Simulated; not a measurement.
The calculation used DFT PBE, scalar-relativistic, plane waves, PAW. All cells share a 420 eV cutoff and Γ-centred k meshes spaced at most about 0.3 Å⁻¹ (about 0.25 or finer for metals, 2π included). No spin polarisation.

All energies are static (0 K, no zero-point motion).

Compare these two cells of WAuS₄, each relaxed at this level.

A. Space group F-43m (No. 216), cubic, a = 9.368 Å. Around W lie 4 S at 2.20 Å; S has 1 W at 2.20 Å, 3 S at 3.03 Å, 3 S at 3.59 Å and 3 Au at 3.86 Å; Au has 12 S at 3.86 Å (long contacts).

B. Space group P6/mmm (No. 191), hexagonal, a = 4.383 Å, c = 5.944 Å. W has 12 S at 2.79 Å and 2 Au at 2.97 Å; S has 1 S at 2.34 Å, 3 S at 2.53 Å, 3 W at 2.79 Å and 3 Au at 3.11 Å; Au is surrounded by 2 W at 2.97 Å and 12 S at 3.11 Å.

Problem. Which is lower in energy, and by how much?

Solution. A is lower, by 284 meV/atom. A has space group F-43m (No. 216), 34.3 Å³/atom and no gap on its mesh; B has space group P6/mmm (No. 191), 16.5 Å³/atom and no gap. Counting S atoms around Au and W (those within 1.25 times the shortest such distance or 1.15 times the sum of covalent radii; the shortest distance is added where it is long for a bond), A has W 4, Au 12 from 3.9 Å and B has W 12, Au 12 from 3.1 Å. B holds S–S pairs (shortest 2.34 Å); in A the shortest S–S distance is 3.03 Å. Even the lower one lies +0.52 eV/atom against the reference forms of the elements (uncorrected), so neither is stable at this level. Both come from invented guesses.

No dispersion correction is applied, so the spacing and binding between layers, chains or molecules are poorly described (F-43m), and this can change margins and order among such cells. These runs have no spin–orbit coupling, which can matter for Au and W. In F-43m, P6/mmm an odd number of electrons in the primitive cell allows no gap without spin; a larger cell or a magnetic state could open one. A magnetic state wasn't ruled out in cells without spin, among them F-43m, P6/mmm. Cells relaxed within their symmetry can be saddle points.
